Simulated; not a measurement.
The system is CuO.

```
CELL_PARAMETERS angstrom
3.42205 0.00000 0.00000
0.00000 3.42205 0.00000
0.00000 0.00000 4.26046
ATOMIC_POSITIONS crystal
Cu 0.00000 0.50000 0.00000
Cu 0.50000 0.00000 0.50000
O 0.00000 0.00000 0.25000
O 0.00000 0.00000 0.75000
```

Measurements of this composition are mostly on another form, of space group No. 15.

| Property | Result |
| --- | --- |
| Program | unnamed code |
| Task | relaxation of cell and atoms |
| Functional | r2SCAN |
| Dispersion | D3(BJ) |
| Potentials or basis | built-in PAW |
| Cutoff | 500 eV (not typed: the program's choice for these potentials) |
| k mesh | 8 × 8 × 6 |
| Occupations | fermi-dirac, width 0.05 eV |
| Spin | no spin polarisation |

At the start: volume 12.47 Å³/atom.

Q: How do energy, volume and symmetry change on relaxing?

A: It ends after 11 steps and the volume is 10.59 Å³/atom (-15.1 %); space group P4_2/mmc (No. 131, to 0.05 Å).

The path:
| step | energy change (eV) | largest force (eV/Å) | volume (Å³) |
| --- | --- | --- | --- |
| 1 | 0.0000 | 0.0000 | 49.89 |
| 2 | -0.7395 | 0.0000 | 48.48 |
| 3 | -1.3625 | 0.0000 | 44.88 |
| 4 | -1.7060 | 0.0000 | 44.06 |
| 5 | -1.8929 | 0.0000 | 42.21 |
| 6 | -1.9096 | 0.0000 | 42.39 |
| 7 | -1.9098 | 0.0000 | 42.35 |
| 8 | -1.9170 | 0.0000 | 42.35 |
| 9 | -1.9176 | 0.0000 | 42.37 |
| 10 | -1.9176 | 0.0000 | 42.37 |
| 11 | -1.9176 | 0.0000 | 42.37 |

Final structure:
```xyz
4
Lattice="2.8753 0.0000 0.0000 0.0000 2.8753 0.0000 0.0000 0.0000 5.1249" Properties=species:S:1:pos:R:3 pbc="T T T"
Cu    0.0000    1.4377    0.0000
Cu    1.4377    0.0000    2.5624
O     0.0000    0.0000    1.2812
O     0.0000    0.0000    3.8436
```

Caveat: the volume moved by over 15 %; the plane-wave basis is chosen anew once the cell has moved, so the energies of steps on either side of that aren't comparable; the run has no spin polarisation; pairwise dispersion overbinds metals, which lowers pressure and volume; the PAW data sets come from PBE, with cores solved anew for the run's functional, which leaves a small shift of forces and pressure; the dispersion damping was fitted for another functional or another form of the correction.

Run time: the r2SCAN+D3(BJ) cell relaxation behind this (4 atoms in its input) took 73 s of wall time on 2 threads of Arm Neoverse V1, with a peak memory of 0.49 GiB. The command was `dft run input.yaml --threads 2 --pin off --max-ram 5632MiB --backend cpu --events-out ev --progress --plain --runs-dir out`. The host was shared, and the program was a development build.
